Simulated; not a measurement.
BaCd₂As₂ built on the CaAl2Si2 prototype at its r2SCAN geometry, run at 4 levels of theory. Values at 0 K without nuclear motion; spin polarisation is off, and the phase may be a hypothetical one.

The LDA input:
```yaml
crystal:
  lattice:
    - [4.5487085147, 0.0, 0.0]
    - [-2.2743542573, 3.9392971281, 0.0]
    - [0.0, 0.0, 7.7336241131]
  atoms:
    - { symbol: Ba, position: [0.0, 0.0, 0.0] }
    - { symbol: Cd, position: [0.3333333333, 0.6666666667, 0.6290962111] }
    - { symbol: Cd, position: [0.6666666667, 0.3333333333, 0.3709037889] }
    - { symbol: As, position: [0.3333333333, 0.6666666667, 0.2642413865] }
    - { symbol: As, position: [0.6666666667, 0.3333333333, 0.7357586135] }
kpoints:
  mp_grid: { grid: [6, 6, 4] }
  band_path:
    path:
      - [0.0, 0.0, 0.0]
      - [0.5, 0.0, 0.0]
      - [0.3333333333, 0.3333333333, 0.0]
      - [0.0, 0.0, 0.5]
      - [0.5, 0.0, 0.5]
      - [0.3333333333, 0.3333333333, 0.5]
    npoints: 1
hamiltonian:
  xc: lda
scf:
  occupations: { method: fixed }
  n_extra_bands: 5
output:
  forces: true
  stress: true
  eigenvalues: true
```

Main results, then, where recorded, the levels near the gap in eV from the Fermi energy (columns number the bands from 0), one row a point of the path (Γ, M, K, A, L, H):
```
Crystal: 5 atoms, lattice volume = 138.577 Å³
Symmetry: 12 space group operations
Space group: P-3m1 (ITA 164)
```
```
Basis set: ecut = 420 eV, 2695 PW (Γ)
k-points: 24 of 144
SCF 1 converged in 8 iterations: F = -31565.837453 eV  dr2 = 1.50e-8
Free energy (F): -31565.837453 eV
Fermi energy:    9.574357 eV
--- Forces (eV/Å), atoms counted from 1 ---
  atom   1  Ba      0.00000      0.00000      0.00000
  atom   2  Cd      0.00000      0.00000    -0.00516
  atom   3  Cd      0.00000      0.00000      0.00516
  atom   4  As      0.00000      0.00000      0.07369
  atom   5  As      0.00000      0.00000    -0.07369
--- Stress (GPa, compression-positive) ---
       -3.646617       0.000000       0.000000
        0.000000      -3.646617       0.000000
        0.000000       0.000000      -3.785266
  P = ⅓ Tr σ = -3.6928 GPa (-36.928 kbar)
```
```tsv
band_35	band_36	band_37	band_38	band_39	band_40	band_41	band_42
-1.143	-1.143	-0.159	0.000	0.000	0.065	0.331	1.924
-3.912	-1.930	-1.833	-1.772	-1.262	0.888	2.652	2.678
-4.316	-3.296	-1.626	-1.626	-1.346	2.553	2.553	3.215
-1.622	-0.718	-0.718	-0.643	-0.643	0.147	1.374	2.665
-4.294	-2.316	-2.147	-0.734	-0.720	1.005	1.785	1.889
-4.229	-2.794	-2.086	-1.638	-1.638	2.080	2.080	3.748
```

LDA gives a direct gap of 0.06 eV at Γ. (So small a gap could close between the points sampled.)

HSE06. Against the first input these blocks differ (the band path and keys that only write files left aside):
```yaml
kpoints:
  mp_grid: { grid: [6, 6, 2] }
hamiltonian:
  xc: hse06
```

```
Basis set: ecut = 420 eV, 2695 PW (Γ)
k-points: 14 of 72
SCF 1 stopped early in 5 iterations: F = -32173.980886 eV  dr2 = 6.35e-6
Exchange kernel: α = 0.2500, screened, ω = 0.2079 Å⁻¹, Wigner–Seitz truncation, v(0) = 1041.6704 eV·Å³, q-mesh 6×6×2
SCF 2 stopped early in 8 iterations: F = -32188.889346 eV  dr2 = 4.68e-6
hybrid outer 1: dexx = +2.479e-2 eV, tail = 1.30e-4 eV
SCF 3 converged in 6 iterations: F = -32188.889903 eV  dr2 = 7.13e-10
hybrid outer 2: dexx = +1.434e-6 eV, tail = 6.90e-8 eV, Δε = 2.16e-3 eV, ΔF = 1.68e-3 eV/Å
Free energy (F): -32188.889903 eV
Fermi energy:    9.540335 eV
--- Forces (eV/Å), atoms counted from 1 ---
  atom   1  Ba      0.00000      0.00000      0.00000
  atom   2  Cd      0.00000      0.00000      0.00488
  atom   3  Cd      0.00000      0.00000    -0.00488
  atom   4  As      0.00000      0.00000    -0.03687
  atom   5  As      0.00000      0.00000      0.03687
--- Stress (GPa, compression-positive) ---
       -0.004134       0.000000       0.000000
        0.000000      -0.004134       0.000000
        0.000000       0.000000       0.067617
  P = ⅓ Tr σ = 0.0198 GPa (0.198 kbar)
```
```tsv
band_35	band_36	band_37	band_38	band_39	band_40	band_41	band_42
-1.230	-1.230	-0.110	0.000	0.000	0.917	1.132	2.657
-4.127	-2.126	-1.934	-1.922	-1.359	1.516	3.458	3.537
-4.587	-3.543	-1.769	-1.769	-1.497	3.446	3.446	3.932
-1.680	-0.742	-0.742	-0.706	-0.706	1.020	2.159	3.419
-4.587	-2.500	-2.315	-0.814	-0.801	1.648	2.476	2.770
-4.489	-3.018	-2.257	-1.775	-1.775	2.812	2.812	4.629
```

The HSE06 gap is direct at Γ: 0.92 eV. The mean stress, 0.0 GPa, is small, and the program warns that its thresholds are loose for a hybrid's stress.

Problem. In the first input these blocks are replaced (the band path and keys that only write files left aside):
```yaml
kpoints:
  mp_grid: { grid: [6, 6, 2] }
hamiltonian:
  xc: pbe0
```
What comes out?

Solution.
```
Basis set: ecut = 420 eV, 2695 PW (Γ)
k-points: 14 of 72
SCF 1 stopped early in 5 iterations: F = -32173.980980 eV  dr2 = 6.33e-6
SCF 2 stopped early in 7 iterations: F = -32186.453765 eV  dr2 = 1.19e-5
hybrid outer 1: dexx = +3.801e-2 eV, tail = 1.66e-4 eV
SCF 3 converged in 8 iterations: F = -32186.454492 eV  dr2 = 1.28e-10
hybrid outer 2: dexx = +4.679e-6 eV, tail = 1.07e-7 eV, Δε = 3.87e-3 eV, ΔF = 7.68e-3 eV/Å
SCF 4 converged in 2 iterations: F = -32186.454493 eV  dr2 = 3.19e-10
hybrid outer 3: dexx = +1.191e-9 eV, tail = 7.63e-10 eV, Δε = 1.87e-4 eV, ΔF = 2.18e-4 eV/Å
Free energy (F): -32186.454493 eV
Fermi energy:    9.241744 eV
--- Forces (eV/Å), atoms counted from 1 ---
  atom   1  Ba      0.00000      0.00000      0.00000
  atom   2  Cd      0.00000      0.00000    -0.00213
  atom   3  Cd      0.00000      0.00000      0.00213
  atom   4  As      0.00000      0.00000    -0.02985
  atom   5  As      0.00000      0.00000      0.02985
--- Stress (GPa, compression-positive) ---
       -0.123672       0.000000       0.000000
        0.000000      -0.123672       0.000000
        0.000000       0.000000      -0.054295
  P = ⅓ Tr σ = -0.1005 GPa (-1.005 kbar)
```
```tsv
band_35	band_36	band_37	band_38	band_39	band_40	band_41	band_42
-1.271	-1.271	-0.119	0.000	0.000	1.474	1.718	3.289
-4.234	-2.204	-2.007	-1.978	-1.416	2.130	4.096	4.184
-4.706	-3.656	-1.837	-1.837	-1.564	4.094	4.094	4.563
-1.751	-0.776	-0.776	-0.726	-0.726	1.607	2.754	4.060
-4.706	-2.584	-2.387	-0.852	-0.838	2.258	3.092	3.398
-4.607	-3.116	-2.346	-1.840	-1.840	3.441	3.441	5.287
```
The PBE0 gap is direct at Γ: 1.47 eV. The mean stress, -0.1 GPa, is small, and the program warns that its thresholds are loose for a hybrid's stress.

Problem. Another run on the same cell gave
```
Basis set: ecut = 500 eV, 3503 PW (Γ)
k-points: 14 of 72
SCF 1 stopped early in 6 iterations: F = -32234.002614 eV  dr2 = 2.53e-6
SCF 2 stopped early in 8 iterations: F = -32232.168892 eV  dr2 = 3.70e-6
hybrid outer 1: dexx = +1.872e-2 eV, tail = 6.19e-5 eV
SCF 3 converged in 6 iterations: F = -32232.169204 eV  dr2 = 5.63e-10
hybrid outer 2: dexx = +9.589e-7 eV, tail = 4.32e-8 eV, Δε = 2.23e-3 eV, ΔF = 5.93e-3 eV/Å
Free energy (F): -32232.169204 eV
Fermi energy:    9.124302 eV
--- Forces (eV/Å), atoms counted from 1 ---
  atom   1  Ba      0.00000      0.00000      0.00000
  atom   2  Cd      0.00000      0.00000    -0.01358
  atom   3  Cd      0.00000      0.00000      0.01358
  atom   4  As      0.00000      0.00000      0.05945
  atom   5  As      0.00000      0.00000    -0.05945
--- Stress (GPa, compression-positive) ---
       -0.606275       0.000000       0.000000
        0.000000      -0.606275       0.000000
        0.000000       0.000000      -0.393702
  P = ⅓ Tr σ = -0.5354 GPa (-5.354 kbar)
```
```tsv
band_35	band_36	band_37	band_38	band_39	band_40	band_41	band_42
-1.267	-1.267	-0.124	0.000	0.000	1.777	1.956	3.530
-4.238	-2.210	-1.992	-1.986	-1.414	2.321	4.347	4.460
-4.720	-3.664	-1.835	-1.835	-1.576	4.369	4.369	4.796
-1.712	-0.762	-0.762	-0.725	-0.725	1.859	2.998	4.315
-4.728	-2.591	-2.394	-0.859	-0.843	2.479	3.291	3.699
-4.617	-3.133	-2.339	-1.846	-1.846	3.697	3.697	5.557
```
Which level of theory and mesh gave it?

Solution. It is r2SCAN0, judged by the exchange loop and the size of the gap (a near hybrid could fit too), on 6×6×2; the blocks that differ from the first input, but for the band path:
```yaml
kpoints:
  mp_grid: { grid: [6, 6, 2] }
hamiltonian:
  xc: r2scan0
```
r2SCAN0 gives a direct gap of 1.78 eV at Γ. With the atoms held, the mean pressure is -0.5 GPa (compression positive). (The program warns that its thresholds are loose for a hybrid's stress.)

Small level splittings and stresses of the hybrids carry the error of their coarser meshes.

Totals of different functionals can't be compared.

The runs are scalar-relativistic, without spin-orbit coupling.

The meshes of the hybrids are coarse, so their gaps aren't converged to the digits shown.

Wall times with 5 atoms in the input: LDA single point, 2.3 s; PBE band structure, 4 s; PBE relaxation, 17 s; r2SCAN relaxation, 17 s; HSE06 single point, 83 s; PBE0 single point, 86 s; r2SCAN0 single point, 3.2 min. They ran on 4 threads of Intel Xeon Platinum 8375C (Ice Lake). Launch command: `dft run input.yaml --threads 4 --pin off --max-ram 7372MiB --backend cpu --events-out ev --progress --plain --runs-dir out`. This isn't a like-for-like benchmark. The hosts were shared, so the times are rough. The program was a development build.
